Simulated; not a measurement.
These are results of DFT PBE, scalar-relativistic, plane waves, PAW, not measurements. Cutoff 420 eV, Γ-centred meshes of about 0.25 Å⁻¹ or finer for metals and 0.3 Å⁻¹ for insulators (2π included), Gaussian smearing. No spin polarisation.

Temperature and zero-point effects are left out.

Two forms of MgZn2O3 were relaxed alike.

A.

```
CELL_PARAMETERS angstrom
-1.63816 1.63816 6.85759
1.63816 -1.63816 6.85759
1.63816 1.63816 -6.85759
ATOMIC_POSITIONS crystal
Mg 0.00000 0.00000 0.00000
Zn 0.66613 0.66613 0.00000
Zn 0.33387 0.33387 0.00000
O 0.75000 0.25000 0.50000
O 0.08183 0.58183 0.50000
O 0.41817 0.91817 0.50000
```

B.

```
CELL_PARAMETERS angstrom
3.29122 0.00000 0.00000
-1.64561 2.85028 0.00000
0.00000 0.00000 15.70942
ATOMIC_POSITIONS crystal
Mg 0.33333 0.66667 0.99824
Mg 0.66667 0.33333 0.49824
Zn 0.33333 0.66667 0.66647
Zn 0.66667 0.33333 0.83421
Zn 0.66667 0.33333 0.16647
Zn 0.33333 0.66667 0.33421
O 0.33333 0.66667 0.12577
O 0.33333 0.66667 0.79450
O 0.66667 0.33333 0.96181
O 0.66667 0.33333 0.62577
O 0.66667 0.33333 0.29450
O 0.33333 0.66667 0.46181
```

Problem. Which form is favoured at zero pressure, and by what margin per atom?

Solution. B is lower, by 11 meV/atom. A has Mg and Zn ordered on zinc blende sites, space group I-4m2 (No. 119), 12.3 Å³/atom and a gap of 1.41 eV on its mesh; B has Mg and Zn ordered on wurtzite sites, space group P6_3mc (No. 186), 12.3 Å³/atom and a gap of 1.35 eV. Counting O atoms around Mg and Zn (those within 1.25 times the shortest such distance or 1.15 times the sum of covalent radii), A and B both have Mg 4, Zn 4. Both come from trial cells of a structure search.

Kohn–Sham gaps at this level usually fall short of measured ones. With atoms moved at random, A and B came back.

Of two of the runs behind this (PBE cell relaxation; inputs of 6 to 12 atoms), the shorter took 3.3 min of wall time and the longer 3.7 min, on one thread of Intel Xeon Platinum 8259CL (Skylake/Cascade Lake). Launch command: `dft run input.yaml --threads 1 --pin off --max-ram 2560MiB --backend cpu --events-out ev --progress --plain --runs-dir out`. The hosts were shared, and the program was a development build.
